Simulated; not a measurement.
Trial structure of SnPb₃S₄, not yet relaxed:

```
CELL_PARAMETERS angstrom
-2.99758 2.99758 5.99516
2.99758 -2.99758 5.99516
2.99758 2.99758 -5.99516
ATOMIC_POSITIONS crystal
Sn 0.50000 0.50000 0.00000
Pb 0.75000 0.25000 0.50000
Pb 0.25000 0.75000 0.50000
Pb 0.00000 0.00000 0.00000
S 0.00000 0.50000 0.50000
S 0.75000 0.75000 0.00000
S 0.50000 0.00000 0.50000
S 0.25000 0.25000 0.00000
```

Level of theory: DFT PBE, scalar-relativistic, plane waves, PAW. Plane waves to 420 eV, a k mesh through Γ of 4×4×4 on the computed 8-atom cell and Gaussian smearing (0.10 eV); no spin polarisation.

Formation energies are uncorrected and refer to the elements' standard structures at the same level. The references include grey tin.

Question: Estimate its pressure, forces and energy as it stands.

Answer: The pressure is -0.5 GPa (the mean over three directions, positive in compression), the largest force is 0.19 eV/Å, and the energy is −0.50 eV/atom against the elements. The shortest distance is 3.00 Å.

Question: Is it a good guess?

Answer: A good one: relaxing gains under 0.1 eV/atom (the start's value is from the coarse mesh, so the gain is rough) in 6 ionic steps and ends at −0.51 eV/atom on the finer mesh. The symmetry stays I4/mmm (No. 139). The volume per atom shrinks by 1.1 %, from 26.9 to 26.6 Å³. The shortest distance goes from 3.00 Å (Pb–S and Sn–S) to 2.94 Å (Sn–S). Conventional cell: a = 5.973 Å, c = 11.944 Å. Sn has 6 S at 2.94–2.99 Å; around Pb on a site of symmetry -4m2 lie 6 S at 2.99 Å; S on a site of symmetry mmm has 4 Pb at 2.99 Å and 2 Sn at 2.99 Å; 2 more sites not described.

The last run used a 10×10×10 mesh for its 8-atom cell and Gaussian smearing of 0.10 eV. Spin–orbit coupling, which can matter for Pb, is left out. The reference form of S is held partly by dispersion forces, which this level lacks. The relaxation can't lower the symmetry of the start, and the grade says only how near the guess is to its own end. A structure relaxed within its symmetry needn't be a true minimum.

Wall times with 8 atoms in the input, where recorded: PBE single point, 21 s; PBE cell relaxation (2 runs), 5.1 to 6.4 min each. They ran on one thread of Intel Xeon at 2.5 GHz (Skylake/Cascade Lake). Launch command: `dft run input.yaml --threads 1 --pin off --max-ram 2560MiB --backend cpu --events-out ev --progress --plain --runs-dir out`. The times give a sense of scale, and aren't a controlled comparison. The hosts were shared with other jobs. The program was a development build.
